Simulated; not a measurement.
# Relaxing RbTe₂

Method: DFT PBE, scalar-relativistic, plane waves, PAW. Cutoff 420 eV, Γ-centred k mesh, Gaussian smearing, no spin polarisation in the final step.

The start puts RbTe₂ on the fluorite structure type (Fm-3m, No. 225), with Rb in place of Ca, Te in place of F, at a guessed volume.

```
Rb Te
1.0
     0.00000    3.73944    3.73944
     3.73944    0.00000    3.73944
     3.73944    3.73944    0.00000
Rb Te
1 2
Direct
  0.00000 0.00000 0.00000
  0.25000 0.25000 0.25000
  0.75000 0.75000 0.75000
```

Cell and atoms relax at zero pressure; the relaxation can't lower the symmetry of the start. After a coarse first stage the cell is made exact in the group found at 0.06 Å.

Formation energies are uncorrected and refer to the elements' standard structures at the same level.

(1) What does it relax into?

(2) What are its volume, energy, density and gap?

Answers

(1) It keeps Fm-3m (No. 225). The result has the fluorite structure. Conventional cell: a = 8.030 Å. Rb is coordinated by 8 Te at 3.48 Å; around Te lie 4 Rb at 3.48 Å and 6 Te at 4.02 Å.

```xyz
3
Lattice="0.0000 4.0152 4.0152 4.0152 0.0000 4.0152 4.0152 4.0152 0.0000" Properties=species:S:1:pos:R:3 pbc="T T T"
Rb    0.0000    0.0000    0.0000
Te    2.0076    2.0076    2.0076
Te    6.0228    6.0228    6.0228
```

(2) The volume per atom is 43.16 Å³. The density is 4.37 g/cm³, the energy over the elements is 0.08 eV/atom and the gap on the 10×10×10 mesh is 0 eV (a metal).

The final run used a 10×10×10 mesh on its 3-atom cell and 0.10 eV smearing. The k mesh leaves about 4 meV/atom of noise in metals. Spin–orbit coupling is left out. A structure relaxed within its symmetry needn't be a true minimum.

Cost: 3 runs of about 0.65 core-minutes in all, on Arm Neoverse V2 (shared hosts).